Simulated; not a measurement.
Input of a run:

Contents of input.yaml:

```yaml
crystal:
  lattice:
    - [3.1038, 0.0, 0.0]
    - [-1.5519, 2.68797, 0.0]
    - [0.0, 0.0, 5.40108]
  atoms:
    - { symbol: Zr, position: [0.0, 0.0, 0.0] }
    - { symbol: As, position: [0.0, 0.0, 0.5] }
hamiltonian:
  xc: pbe
  pseudopotentials: { kind: paw }
kpoints:
  mp_grid: { grid: [10, 10, 5] }
scf:
  occupations: { method: fermi_dirac, width: 0.05 }
output:
  forces: true
  stress: true
  eigenvalues: true
relax:
  f_tol: 0.01
  max_steps: 40
  cell: { stress_tol: 0.05, p_target: 2.0 }
```

Potentials or basis: built-in PAW.

Command:

```console
$ dft run input.yaml --threads 2 --pin off --max-ram 5632MiB --backend cpu --events-out ev --progress --plain --runs-dir out
```

Question: Estimate the relaxed volume.

Answer: 22.00 Å³/atom.

Question: What does it give for the relaxed cell?

Answer: a = 3.077 Å, b = 3.077 Å, c = 5.366 Å, α = 90.00°, β = 90.00°, γ = 120.00°.

Final structure:
```cif
data_structure
_symmetry_space_group_name_H-M 'P 1'
_symmetry_Int_Tables_number 1
_cell_length_a 3.0773
_cell_length_b 3.0773
_cell_length_c 5.3661
_cell_angle_alpha 90.000
_cell_angle_beta 90.000
_cell_angle_gamma 120.000
_cell_volume 44.01
loop_
_atom_site_label
_atom_site_type_symbol
_atom_site_fract_x
_atom_site_fract_y
_atom_site_fract_z
_atom_site_occupancy
Zr1 Zr 0.00000 0.00000 0.00000 1
As1 As 0.00000 0.00000 0.50000 1
```

The PBE cell relaxation behind this (2 atoms in its input) took 6.4 s (wall time) on 2 threads of Arm Neoverse V1, with a peak memory of 0.31 GiB. The host was shared with other jobs. The program was a development build.
